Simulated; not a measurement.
Level of theory: DFT PBE, scalar-relativistic, plane waves, PAW. Settings: cutoff 420 eV, Γ-centred meshes spaced at most about 0.3 Å⁻¹, and about 0.25 Å⁻¹ or finer for metals (2π included), Gaussian smearing. No spin polarisation in the final relaxations.

These are static total energies at zero pressure.

Two forms of BiSbS were relaxed alike.

A.

```
CELL_PARAMETERS angstrom
4.36354 0.00000 0.00000
0.00000 4.36354 0.00000
0.00000 0.00000 8.69733
ATOMIC_POSITIONS crystal
Sb 0.00000 0.50000 0.32803
Sb 0.50000 0.00000 0.67197
Bi 0.00000 0.00000 0.00000
Bi 0.50000 0.50000 0.00000
S 0.00000 0.50000 0.62004
S 0.50000 0.00000 0.37996
```

B.

```
CELL_PARAMETERS angstrom
4.88318 0.00000 0.00000
-2.44159 4.22895 0.00000
0.00000 0.00000 7.52764
ATOMIC_POSITIONS crystal
Sb 0.33333 0.66667 0.37735
Sb 0.66667 0.33333 0.62265
Bi 0.33333 0.66667 0.81848
Bi 0.66667 0.33333 0.18152
S 0.00000 0.00000 0.50000
S 0.00000 0.00000 0.00000
```

Problem. Which form is favoured at zero pressure, and by what margin per atom?

Solution. A is lower, by 34 meV/atom. A has space group P4/nmm (No. 129), 27.6 Å³/atom and no gap on its mesh; B has space group P-3m1 (No. 164), 25.9 Å³/atom and no gap. The shortest distance is 2.54 Å (Sb–S) in A and 2.97 Å (Sb–S) in B. The lower one is the more open, so pressure narrows the difference. Even the lower one lies +0.16 eV/atom against the reference forms of the elements (uncorrected), so neither is stable at this level. In A, around Sb lie 1 S at 2.54 Å and 4 S at 3.12 Å; Bi has 4 Bi at 3.09 Å; around S lies 1 Sb at 2.54 Å. In B, around Sb lie 3 S at 2.97 Å, 4 Bi at 3.18–3.32 Å, 3 Sb at 3.37 Å and 3 S at 4.00 Å; Bi has 3 S at 3.13 Å, 4 Sb at 3.18–3.32 Å and 3 S at 3.70 Å; S on its first site has 6 Sb at 2.97 Å, 6 Bi at 3.70 Å and 2 S at 3.76 Å; 1 more site not described. Both come from invented guesses. A third cell relaxed alike, in Fmmm, lies 67 meV/atom below the lower of the two.

These runs have no spin–orbit coupling, which can matter for Bi and Sb. Cells relaxed within their symmetry can be saddle points.

Run times: 3 of the runs behind this (PBE cell relaxation; inputs of 6 atoms) needed 5.9 to 33 min of wall time each, on one thread of Intel Xeon at 2.5 GHz (Skylake/Cascade Lake). Launch command: `dft run input.yaml --threads 1 --pin off --max-ram 2560MiB --backend cpu --events-out ev --progress --plain --runs-dir out`. The hosts were shared, and the program was a development build.
